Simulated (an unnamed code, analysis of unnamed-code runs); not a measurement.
# PbO (Pbcm): a line between two O sites for an added hole

Aim: the energy barrier that a trapped hole meets when it moves from one O atom to another one nearby in PbO (Pbcm). The model is a cell of 64 host atoms.

Method: plane-wave PAW DFT, PBEsol+U; relaxation of all atoms of a supercell at fixed charge in a uniform background; PAW set soft_1, in the unnamed code.

## Step 1: The starting structure

The cell holds 64 atoms: 32 Pb and 32 O. Cell: a = 11.885 Å, b = 11.086 Å, c = 9.426 Å, α = 90.0°, β = 90.0°, γ = 90.0°. It derives from PbO (space group Pbcm). Nearest the centre at fractional (0.568, 0.625, 0.500): O62 at 1.47 Å, O55 at 1.47 Å, Pb49 at 1.86 Å, Pb60 at 1.86 Å, O5 at 2.75 Å, O32 at 2.75 Å, Pb19 at 2.86 Å, Pb10 at 2.86 Å.

Hubbard terms: O p 7.0 eV. They were chosen, not fitted, to curb self-interaction in the shells named, the trial site's among them. The two sites are O62 and O55. The cell's shortest repeat is 9.4 Å.

## Step 2: The cell without the carrier

The neutral cell is relaxed first, from small random displacements, so that bond lengths and moments with the carrier can be set beside those of a relaxed cell without it.

File neutral.relax/input.yaml:

```yaml
crystal:
  lattice:
    - [11.8847243, 0.0, 0.0]
    - [0.0, 11.08604473, 0.0]
    - [0.0, 0.0, 9.42584008]
  atoms:
    - { symbol: Pb, position: [0.114377, 0.005853, 0.375] }
    - { symbol: Pb, position: [0.385623, 0.494147, 0.125] }
    - { symbol: Pb, position: [0.385623, 0.255853, 0.375] }
    - { symbol: Pb, position: [0.114377, 0.244147, 0.125] }
    - { symbol: O, position: [0.432432, 0.45379, 0.375] }
    - { symbol: O, position: [0.067568, 0.04621, 0.125] }
    - { symbol: O, position: [0.067568, 0.20379, 0.375] }
    - { symbol: O, position: [0.432432, 0.29621, 0.125] }
    - { symbol: Pb, position: [0.114377, 0.005853, 0.875] }
    - { symbol: Pb, position: [0.385623, 0.494147, 0.625] }
    - { symbol: Pb, position: [0.385623, 0.255853, 0.875] }
    - { symbol: Pb, position: [0.114377, 0.244147, 0.625] }
    - { symbol: O, position: [0.432432, 0.45379, 0.875] }
    - { symbol: O, position: [0.067568, 0.04621, 0.625] }
    - { symbol: O, position: [0.067568, 0.20379, 0.875] }
    - { symbol: O, position: [0.432432, 0.29621, 0.625] }
    - { symbol: Pb, position: [0.114377, 0.505853, 0.375] }
    - { symbol: Pb, position: [0.385623, 0.994147, 0.125] }
    - { symbol: Pb, position: [0.385623, 0.755853, 0.375] }
    - { symbol: Pb, position: [0.114377, 0.744147, 0.125] }
    - { symbol: O, position: [0.432432, 0.95379, 0.375] }
    - { symbol: O, position: [0.067568, 0.54621, 0.125] }
    - { symbol: O, position: [0.067568, 0.70379, 0.375] }
    - { symbol: O, position: [0.432432, 0.79621, 0.125] }
    - { symbol: Pb, position: [0.114377, 0.505853, 0.875] }
    - { symbol: Pb, position: [0.385623, 0.994147, 0.625] }
    - { symbol: Pb, position: [0.385623, 0.755853, 0.875] }
    - { symbol: Pb, position: [0.114377, 0.744147, 0.625] }
    - { symbol: O, position: [0.432432, 0.95379, 0.875] }
    - { symbol: O, position: [0.067568, 0.54621, 0.625] }
    - { symbol: O, position: [0.067568, 0.70379, 0.875] }
    - { symbol: O, position: [0.432432, 0.79621, 0.625] }
    - { symbol: Pb, position: [0.614377, 0.005853, 0.375] }
    - { symbol: Pb, position: [0.885623, 0.494147, 0.125] }
    - { symbol: Pb, position: [0.885623, 0.255853, 0.375] }
    - { symbol: Pb, position: [0.614377, 0.244147, 0.125] }
    - { symbol: O, position: [0.932432, 0.45379, 0.375] }
    - { symbol: O, position: [0.567568, 0.04621, 0.125] }
    - { symbol: O, position: [0.567568, 0.20379, 0.375] }
    - { symbol: O, position: [0.932432, 0.29621, 0.125] }
    - { symbol: Pb, position: [0.614377, 0.005853, 0.875] }
    - { symbol: Pb, position: [0.885623, 0.494147, 0.625] }
    - { symbol: Pb, position: [0.885623, 0.255853, 0.875] }
    - { symbol: Pb, position: [0.614377, 0.244147, 0.625] }
    - { symbol: O, position: [0.932432, 0.45379, 0.875] }
    - { symbol: O, position: [0.567568, 0.04621, 0.625] }
    - { symbol: O, position: [0.567568, 0.20379, 0.875] }
    - { symbol: O, position: [0.932432, 0.29621, 0.625] }
    - { symbol: Pb, position: [0.614377, 0.505853, 0.375] }
    - { symbol: Pb, position: [0.885623, 0.994147, 0.125] }
    - { symbol: Pb, position: [0.885623, 0.755853, 0.375] }
    - { symbol: Pb, position: [0.614377, 0.744147, 0.125] }
    - { symbol: O, position: [0.932432, 0.95379, 0.375] }
    - { symbol: O, position: [0.567568, 0.54621, 0.125] }
    - { symbol: O, position: [0.567568, 0.70379, 0.375] }
    - { symbol: O, position: [0.932432, 0.79621, 0.125] }
    - { symbol: Pb, position: [0.614377, 0.505853, 0.875] }
    - { symbol: Pb, position: [0.885623, 0.994147, 0.625] }
    - { symbol: Pb, position: [0.885623, 0.755853, 0.875] }
    - { symbol: Pb, position: [0.614377, 0.744147, 0.625] }
    - { symbol: O, position: [0.932432, 0.95379, 0.875] }
    - { symbol: O, position: [0.567568, 0.54621, 0.625] }
    - { symbol: O, position: [0.567568, 0.70379, 0.875] }
    - { symbol: O, position: [0.932432, 0.79621, 0.625] }
basis:
  ecutwfc: 420
  xc_grid: 2
hamiltonian:
  xc: pbesol
  hubbard:
    sites: [{ species: O, l: p, u_eff: 7.0 }]
    projectors: ortho-atomic
  pseudopotentials: { kind: paw, paw: { folder: soft_1 }, xc_functional: pbe }
kpoints:
  mp_grid: { grid: [1, 1, 1] }
scf:
  occupations: { method: fermi_dirac, width: 0.01 }
  max_iter: 120
  lower_state_search: "off"
output:
  forces: true
relax:
  f_tol: 0.02
  max_steps: 70
  random_displacement: { amplitude: 0.04, seed: 2487 }
checkpoint:
  write: "../neutral.relax.run"
  compress: false
  write_wavefunctions: true
  write_every: 100000
```

Run with:

```
dft run input.yaml --threads 8 --pin off --max-ram 17899MiB --backend cpu --events-out ev --progress --plain --runs-dir out
```

Numbers of over 12 decimals in the logs are rounded to 6 here.

Output:

```text
[... repeated set-up lines and file paths are left out, and long positions are rounded to six places ...]
Engine: dft, aarch64-unknown-linux-gnu
Pseudopotentials: kind: paw
Pseudopotential: Pb, paw, valence charge 14, recommended cutoff 420 eV (normal), soft_1/Pb.paw
Pseudopotential: O, paw, valence charge 6, recommended cutoff 420 eV (normal), soft_1/O.paw
Functional definition: PBEsol
  exchange = pbesol_x
  correlation = pbesol_c
Crystal: 64 atoms, lattice volume = 1241.898 Å³
Basis set: ecut = 420 eV, 24293 PW (Γ), exchange–correlation on 160×150×128 points (8 copies of the dense FFT grid, shifted against one another)
Bands: 384, of which v1, the nominal top of the filled ones, is band 320 counted from 1 (319 counted from 0)
Symmetry: 1 space group operations
k-points: 1
Non-local potential: Pb, projectors of the file, l = 0: 2, l = 1: 2, l = 2: 2, l = 3: 1
Non-local potential: O, projectors of the file, l = 0: 2, l = 1: 2, l = 2: 1
PAW form: soft (Blöchl's): semilocal exchange-correlation on the pseudo side does not see the compensation charge
PAW frozen core: Pb, regenerated for the run's functional, and the local potential with it (the file was generated under x = pbe(κ = 0.804, μ = 0.219515), c = pbe(β = 0.066725))
PAW frozen core: O, regenerated for the run's functional, and the local potential with it (the file was generated under x = pbe(κ = 0.804, μ = 0.219515), c = pbe(β = 0.066725))
PAW one-centre angular grid: Pb, 590 points (default); XC on 64 Gauss nodes
PAW one-centre angular grid: O, 110 points (default); XC on 64 Gauss nodes
[...]
[... 12 atoms left out ...]
  atom  32  O      0.00097319     0.00181813    -0.00413769
  [... 16 atoms left out ...]
  atom  49  Pb     0.00121849    -0.00104215    -0.00133317
  [... 4 atoms left out ...]
  atom  54  O     -0.00113189     0.00114762    -0.00447087
  atom  55  O     -0.00216460    -0.00047442    -0.00361564
  [... 4 atoms left out ...]
  atom  60  Pb     0.00136777     0.00064742    -0.00114051
  [... 1 atom left out ...]
  atom  62  O     -0.00109483     0.00097746    -0.00419473
  atom  63  O     -0.00083252    -0.00087558    -0.00460836
  [... 1 atom left out ...]
  max |Σ_I F_I| component: 1.04e-5 eV/Å
--- Band table (eV) ---
  k-point 0: bands = ["-8.9265", "-8.9128", "-8.8166", "-8.8165", [... 376 left out ...] "14.9128", "15.0849", "15.0851", "15.0855"]
Occupation matrices written to <dir>
--- Relaxed structure (12 steps of the walk, 12 accepted, 0 SCFs on fresh bases) ---
  F+E_penalty+E_count = -394074.36972055 eV   max|allowed force component| = 6.671e-3 eV/Å
  atoms:
    - { symbol: Pb, position: [0.112520, 0.007293, 0.372151] }
    - { symbol: Pb, position: [0.386922, 0.493327, 0.127315] }
    [... 2 atoms left out ...]
    - { symbol: O, position: [0.435795, 0.450504, 0.360028] }
    [... 4 atoms left out ...]
    - { symbol: Pb, position: [0.386945, 0.493345, 0.627292] }
    [... 8 atoms left out ...]
    - { symbol: Pb, position: [0.386982, 0.757301, 0.377261] }
    [... 12 atoms left out ...]
    - { symbol: O, position: [0.435847, 0.800132, 0.609989] }
    [... 16 atoms left out ...]
    - { symbol: Pb, position: [0.612508, 0.507288, 0.377305] }
    [... 4 atoms left out ...]
    - { symbol: O, position: [0.563622, 0.550136, 0.110006] }
    - { symbol: O, position: [0.563674, 0.700461, 0.359978] }
    [... 4 atoms left out ...]
    - { symbol: Pb, position: [0.612524, 0.743314, 0.627308] }
    [... 1 atom left out ...]
    - { symbol: O, position: [0.563633, 0.550158, 0.609989] }
    - { symbol: O, position: [0.563628, 0.700460, 0.860007] }
    [... 1 atom left out ...]
[key lines of the parts left out:]
SCF converged after 3 iterations
Free energy (F): -394074.369721 eV
Fermi energy:    8.923102 eV
```

Wall time 84 s (8 threads of Arm Neoverse V2, shared host); peak memory 1.7 GiB.

The largest displacement from an ideal site is 0.151 Å. The cell has lost symmetry on the way: at this sampling the host distorts without any carrier, the carrier can change that, and the distances below mix its own distortion with the host's.

(Part 1 of 3 ends here.)

[Logs are printed without paths, hosts, clocks, repeated set-up lines and the standing remarks that a program may print on its own settings, such as how far it seeks lower states.]

[Hosts, paths, dates, database ids (printed as entryN), source tags and the programs' standing remarks are cut or masked in the printed files.]
